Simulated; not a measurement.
# Levels of theory for NaGaO2 (ordering on rocksalt)

All numbers come from an electronic-structure code. These are computed values for a non-magnetic cell that may be hypothetical; none is a measurement.

NaGaO2 as one 4-atom ordering (R-3m) on the rocksalt lattice, relaxed with r2SCAN. The symmetry is R-3m (No. 166, trigonal); a = 2.977 Å, c = 15.946 Å in the conventional setting, 10.20 Å³ an atom. Na has 6 O at 2.35 Å; Ga has 6 O at 2.02 Å; O has 3 Ga at 2.02 Å and 3 Na at 2.35 Å.

Relaxed lattice by functional, symmetry kept:
```json
{"functional": "PBE", "k mesh": "10×10×10", "a (Å)": "3.023", "c (Å)": "16.207", "volume (Å³/atom)": "10.69"}
{"functional": "r2SCAN", "k mesh": "8×8×8", "a (Å)": "2.977", "c (Å)": "15.946", "volume (Å³/atom)": "10.20"}
{"functional": "PBEsol", "k mesh": "8×8×8", "a (Å)": "2.985", "c (Å)": "16.008", "volume (Å³/atom)": "10.30"}
```

On this one geometry the levels give:
```json
{"level": "LDA", "k mesh": "10×10×10", "gap (eV)": "3.25", "kind": "indirect", "edges": "(0.120, 0.297, 0.297) → Γ", "least direct gap (eV)": "3.42", "rough cost": "12 core-seconds"}
{"level": "PBE", "k mesh": "10×10×10", "gap (eV)": "3.38", "kind": "indirect", "edges": "(0.100, 0.300, 0.300) → Γ", "least direct gap (eV)": "3.55", "rough cost": "12 core-seconds"}
{"level": "PBE+SOC", "k mesh": "10×10×10", "gap (eV)": "3.38", "kind": "indirect", "edges": "(0.120, 0.297, 0.297) → Γ", "least direct gap (eV)": "3.54", "rough cost": "80 core-seconds"}
{"level": "r2SCAN", "k mesh": "10×10×10", "gap (eV)": "4.04", "kind": "indirect", "edges": "(0.120, 0.297, 0.297) → Γ", "least direct gap (eV)": "4.22", "rough cost": "30 core-seconds"}
{"level": "G0W0@PBE (121 empty bands, 120 eV, 6×6×6)", "k mesh": "6×6×6", "gap (eV)": "5.19", "kind": "–", "edges": "(1/6, 1/3, 1/3) → Γ (mesh)", "least direct gap (eV)": "–", "rough cost": "21 core-minutes"}
```
PBE: smearing of 0.02 eV; the others have fixed occupations.
Wave cutoffs: 420 eV, 500 eV (r2SCAN).
Points off the special ones are mesh points or PBE's searched band edges, reused at the other levels.
The G0W0 gap is PBE's gap over the path plus the quasiparticle shift read on the mesh. G0W0 here is at a finite number of bands, screening cutoff and k mesh, not at the basis limit.
Costs come from shared machines and give only the order; PBE's includes the band path. The runs had 2 threads of Arm Neoverse N1 (shared host).

r2SCAN gives an indirect gap of 4.04 eV, from k = (0.120, 0.297, 0.297) to Γ; the least direct gap is 4.22 eV at Γ. Spin-orbit coupling changes the PBE gap by 0.00 eV, to 3.38 eV.

For gaps to 0.1 eV, spin-orbit coupling (up to 0.01 eV here) can be left out. All these functionals give a gap of the same kind, indirect.

PBE (ground state on 8×8×8): ε∞: 3.77 along x and y, 3.06 along z. Born charges, averaged over directions: Na +1.09, Ga +2.89, O -1.99 e.

On the PBEsol cell (a = 2.985 Å, c = 16.008 Å), with PBEsol: The zone-centre optical frequencies run from 168 to 554 cm⁻¹, none imaginary (the rest of the zone wasn't tested). With the long-range field the highest mode reaches 605 cm⁻¹. The electronic dielectric tensor ε∞ is 3.84 along x and y, 3.12 along z. With the ions relaxed, ε⁰ is 13.0 along x and y, 6.9 along z. Born charges, averaged over directions: Na +1.09, Ga +2.89, O -1.99 e.

Only the levels marked +SOC include spin-orbit coupling.

Coordinates of k points refer to the reciprocal vectors of the primitive cell of the runs.

With a shallow d shell on the cation, G0W0 converges slowly in bands and cutoff, so these values are in doubt.
